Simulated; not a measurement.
Method: DFT PBE, scalar-relativistic, plane waves, PAW. Settings: cutoff 420 eV, Γ-centred meshes spaced at most about 0.3 Å⁻¹, and about 0.25 Å⁻¹ or finer for metals (2π included), Gaussian smearing. No spin polarisation.

These are static total energies at zero pressure.

Compare these two cells of TaH3Br, each relaxed at this level.

1.

```yaml
crystal:
  lattice:
    - [3.80009, 0.00000, 0.00000]
    - [0.00000, 3.80009, 0.00000]
    - [0.00000, 0.00000, 3.80009]
  atoms:
    - { symbol: Ta, position: [0.50000, 0.50000, 0.50000] }
    - { symbol: H, position: [0.50000, 0.50000, 0.00000] }
    - { symbol: H, position: [0.00000, 0.50000, 0.50000] }
    - { symbol: H, position: [0.50000, 0.00000, 0.50000] }
    - { symbol: Br, position: [0.00000, 0.00000, 0.00000] }
```

2.

```yaml
crystal:
  lattice:
    - [1.85916, 1.07338, 4.82940]
    - [-1.85916, 1.07338, 4.82940]
    - [0.00000, -2.14677, 4.82940]
  atoms:
    - { symbol: Ta, position: [0.00000, 0.00000, 0.00000] }
    - { symbol: H, position: [0.00000, 0.50000, 0.50000] }
    - { symbol: H, position: [0.50000, 0.00000, 0.50000] }
    - { symbol: H, position: [0.50000, 0.50000, 0.00000] }
    - { symbol: Br, position: [0.50000, 0.50000, 0.50000] }
```

Question: Which is lower in energy, and by how much?

Answer: Cell 1 is lower, by 34 meV/atom. Cell 1 has the antiperovskite type, space group Pm-3m (No. 221), 11.0 Å³/atom and no gap on its mesh; cell 2 has space group R-3m (No. 166), 11.6 Å³/atom and no gap. Counting Br or H atoms around Ta (for each partner element, those within 1.25 times its shortest distance or 1.15 times the sum of covalent radii, where it is the nearest in units of that sum or under 1.3; a plus sign parts groups by distance over the sum of covalent radii), cell 1 has Ta 6+8 and cell 2 has Ta 6+6. The denser one is the lower, and pressure would at first widen the difference. Even the lower one lies +0.40 eV/atom against the reference forms of the elements (uncorrected), so neither is stable at this level. In cell 1, Ta is surrounded by 6 H at 1.90 Å and 8 Br at 3.29 Å; H has 2 Ta at 1.90 Å, 4 Br at 2.69 Å and 8 H at 2.69 Å; around Br lie 12 H at 2.69 Å (long against covalent radii, as for large ions). In cell 2, Ta has 6 H at 1.86 Å, 6 H at 3.22 Å and 6 Br at 3.23 Å; H has 4 H at 1.86 Å, 2 Ta at 1.86 Å and 2 Br at 2.64 Å; Br is surrounded by 6 H at 2.64 Å (long against covalent radii, as for large ions). Both come from invented guesses. The lowest form computed isn't among them: it has space group P3m1 (No. 156), 12.4 Å³/atom and lies 0.47 eV/atom below the best shown.

Spin–orbit coupling, which can matter for Ta, is left out. With hydrogen, zero-point motion can shift such differences by 10 meV/atom or more. A magnetic state wasn't ruled out in cells without spin, among them Pm-3m, R-3m. Cells relaxed within their symmetry can be saddle points. Some structure types and database cells were kept out of the candidates from the start, so a known form may be missing.
